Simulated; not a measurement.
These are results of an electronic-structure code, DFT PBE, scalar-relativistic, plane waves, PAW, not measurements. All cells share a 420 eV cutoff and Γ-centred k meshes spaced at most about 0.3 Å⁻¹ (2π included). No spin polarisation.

Temperature and zero-point effects are left out.

Two forms of SiGe5C6 were relaxed alike.

1.

```yaml
crystal:
  lattice:
    - [2.28447, -6.85113, 0.00000]
    - [2.28447, 6.85113, 0.00000]
    - [0.00000, 0.00000, 4.56858]
  atoms:
    - { symbol: Si, position: [0.00000, 0.00000, 0.50000] }
    - { symbol: Ge, position: [0.83488, 0.16512, 0.00000] }
    - { symbol: Ge, position: [0.50000, 0.50000, 0.00000] }
    - { symbol: Ge, position: [0.66578, 0.33422, 0.50000] }
    - { symbol: Ge, position: [0.16512, 0.83488, 0.00000] }
    - { symbol: Ge, position: [0.33422, 0.66578, 0.50000] }
    - { symbol: C, position: [0.16148, 0.32217, 0.74142] }
    - { symbol: C, position: [0.83852, 0.67783, 0.74142] }
    - { symbol: C, position: [0.00000, 0.50000, 0.24735] }
    - { symbol: C, position: [0.50000, 0.00000, 0.75265] }
    - { symbol: C, position: [0.67783, 0.83852, 0.25858] }
    - { symbol: C, position: [0.32217, 0.16148, 0.25858] }
```

2.

```yaml
crystal:
  lattice:
    - [3.22713, 0.00000, 0.00000]
    - [-1.61357, 2.79478, 0.00000]
    - [0.00000, 0.00000, 15.86410]
  atoms:
    - { symbol: Si, position: [0.00000, 0.00000, 0.99890] }
    - { symbol: Ge, position: [0.33333, 0.66667, 0.83605] }
    - { symbol: Ge, position: [0.66667, 0.33333, 0.33144] }
    - { symbol: Ge, position: [0.66667, 0.33333, 0.66815] }
    - { symbol: Ge, position: [0.33333, 0.66667, 0.16334] }
    - { symbol: Ge, position: [0.00000, 0.00000, 0.49996] }
    - { symbol: C, position: [0.00000, 0.00000, 0.87913] }
    - { symbol: C, position: [0.00000, 0.00000, 0.37377] }
    - { symbol: C, position: [0.33333, 0.66667, 0.71049] }
    - { symbol: C, position: [0.66667, 0.33333, 0.20584] }
    - { symbol: C, position: [0.66667, 0.33333, 0.54256] }
    - { symbol: C, position: [0.33333, 0.66667, 0.03656] }
```

Problem. Which is lower in energy, and by how much?

Solution. Cell 1 is lower, by 9 meV/atom. Cell 1 has Si and Ge ordered on zinc blende sites, space group C222 (No. 21), 11.9 Å³/atom and a gap of 1.64 eV on its mesh; cell 2 has space group P3m1 (No. 156), 11.9 Å³/atom and a gap of 1.78 eV. Even the lower one lies +0.34 eV/atom against the reference forms of the elements (uncorrected), so neither is stable at this level. In cell 1, around Si lie 4 C at 1.91 Å; Ge on a site of symmetry 2 is surrounded by 4 C at 1.98–1.99 Å; C on a site of symmetry 1 has 1 Si at 1.91 Å and 3 Ge at 1.99–2.00 Å; 3 more sites not described. In cell 2, Si is surrounded by 4 C at 1.90–1.96 Å; around Ge on its first site lie 4 C at 1.98–1.99 Å; C on its first site is surrounded by 1 Si at 1.90 Å and 3 Ge at 1.98 Å; 9 more sites not described. Both come from invented guesses.

Kohn–Sham gaps at this level usually fall short of measured ones. Cells relaxed within their symmetry can be saddle points.
